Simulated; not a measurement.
**MoIr: what a guessed cell relaxes into**

The task: take a trial cell of MoIr to zero force and stress.

Method: DFT PBE, scalar-relativistic, plane waves, PAW.

### Step 1. The system as given

The structure is hexagonal, space group P6_3/mmc (No. 194). The conventional cell has a = 3.474 Å, b = 3.474 Å, c = 4.988 Å, α = 90.00°, β = 90.00°, γ = 120.00°. Mo (site symmetry -6m2) has 6 Ir at 2.36 Å as nearest neighbours. Ir (site symmetry -3m) has 6 Mo at 2.36 Å and 2 Ir at 2.49 Å as nearest neighbours.

Coordinates:

```cif
data_structure
_symmetry_space_group_name_H-M 'P6_3/mmc'
_symmetry_Int_Tables_number 194
_cell_length_a 3.4743
_cell_length_b 3.4743
_cell_length_c 4.9882
_cell_angle_alpha 90.000
_cell_angle_beta 90.000
_cell_angle_gamma 120.000
_cell_volume 52.14
loop_
_atom_site_label
_atom_site_type_symbol
_atom_site_symmetry_multiplicity
_atom_site_Wyckoff_symbol
_atom_site_fract_x
_atom_site_fract_y
_atom_site_fract_z
_atom_site_occupancy
Mo1 Mo 2 c 0.33333 0.66667 0.25000 1
Ir1 Ir 2 a 0.00000 0.00000 0.00000 1
```

The cell is invented: species swapped into a database cell of NiSe (P6_3/mmc, No. 194), with Ir on the Ni sites and Mo on the Se sites. Lengths come from tabulated atomic sizes and are only a guess.

### Step 2. A first look at the guess

Contents of input.yaml:

```yaml
crystal:
  lattice:
    - [3.4742616, 0.0, 0.0]
    - [-1.7371308, 3.00879881, 0.0]
    - [0.0, 0.0, 4.9881855]
  atoms:
    - { symbol: Mo, position: [0.33333333, 0.66666667, 0.25] }
    - { symbol: Mo, position: [0.66666667, 0.33333333, 0.75] }
    - { symbol: Ir, position: [0.0, 0.0, 0.0] }
    - { symbol: Ir, position: [0.0, 0.0, 0.5] }
basis:
  ecutwfc: 420
kpoints:
  mp_grid: { grid: [6, 6, 4] }
hamiltonian:
  xc: pbe
scf:
  occupations: { method: gaussian, width: 0.1 }
  lower_state_search: "off"
output:
  forces: true
  stress: true
  eigenvalues: true
```

Command:

```console
> dft run input.yaml --threads 1 --pin off --max-ram 2560MiB --backend cpu --events-out ev --progress --plain --runs-dir out
```

The session goes on with these runs: rough relaxation on the coarse mesh; spin check on a coarse mesh; full relaxation.

Q: Predict the outcome of this session. Wanted: conventional cell; volume; energy over the elements; gap on the mesh.

As calculated:

| quantity | value |
| --- | --- |
| symmetry at the end (tolerance 0.05 Å) | space group P6_3/mmc (No. 194) |
| conventional cell | a = 3.904 Å, b = 3.904 Å, c = 5.331 Å, α = 90.00°, β = 90.00°, γ = 120.00° |
| volume | 17.59 Å³/atom |
| energy over the elements | +0.45 eV/atom |
| gap on the mesh | none (metal) |

What this shows: The space group P6_3/mmc (No. 194) is kept, and the volume per atom grows by 35.0 % from the first guess. With a positive formation energy it can't be a ground state. No finished test with a distortion of lower symmetry is shown, so the end may be a saddle point. The runs treat Ir without spin-orbit coupling. Other magnetic orders were not searched.

Wall-clock times with 4 atoms in the input, where recorded: PBE single point (2 runs), 2.1 to 11 s each; PBE cell relaxation (2 runs), 20 to 55 s each. They ran on one thread of Arm Neoverse V2. This isn't a like-for-like benchmark. The hosts were shared with other jobs. The program was a development build.
